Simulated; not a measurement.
# MoSe2: the cost of one run

Method: reference: DFT, PBEsol, plane waves, PAW.

2 further runs of the same task are left out: 2 that didn't finish.

### Step 1. The starting structure

It takes space group P-3m1 (No. 164, trigonal). The conventional cell has a = 3.303 Å, b = 3.303 Å, c = 6.520 Å, α = 90.00°, β = 90.00°, γ = 120.00°. Around Mo (site symmetry -3m) lie 6 Se at 2.54 Å. Around Se (site symmetry 3m) lie 3 Mo at 2.54 Å.

Coordinates:

```cif
data_structure
_symmetry_space_group_name_H-M 'P 1'
_symmetry_Int_Tables_number 1
_cell_length_a 3.3029
_cell_length_b 3.3029
_cell_length_c 6.5201
_cell_angle_alpha 90.000
_cell_angle_beta 90.000
_cell_angle_gamma 120.000
_cell_volume 61.60
loop_
_atom_site_label
_atom_site_type_symbol
_atom_site_fract_x
_atom_site_fract_y
_atom_site_fract_z
_atom_site_occupancy
Mo1 Mo 0.00000 0.00000 0.00000 1
Se1 Se 0.33333 0.66667 0.25842 1
Se2 Se 0.66667 0.33333 0.74158 1
```

### Step 2. The reference run

Contents of input.yaml:

```yaml
crystal:
  lattice:
    - [3.3028517916, 0.0, 0.0]
    - [-1.6514258958, 2.8603535564, 0.0]
    - [0.0, 0.0, 6.5200580427]
  atoms:
    - { symbol: Mo, position: [0.0, 0.0, 0.0] }
    - { symbol: Se, position: [0.3333333333, 0.6666666667, 0.2584225787] }
    - { symbol: Se, position: [0.6666666667, 0.3333333333, 0.7415774213] }
kpoints:
  mp_grid: { grid: [6, 6, 4] }
hamiltonian:
  xc: pbesol
scf:
  occupations: { method: fermi_dirac, width: 0.02 }
  n_extra_bands: 4
output:
  forces: true
  stress: true
  eigenvalues: true
```

Command:

```sh
> dft run input.yaml --threads 4 --pin off --max-ram 3686MiB --backend cpu --events-out ev --progress --plain --runs-dir out
```

What time and memory should one allow on 4 threads of Arm Neoverse N1, shared host?

About 1.4 s, with a peak of 0.36 GiB.
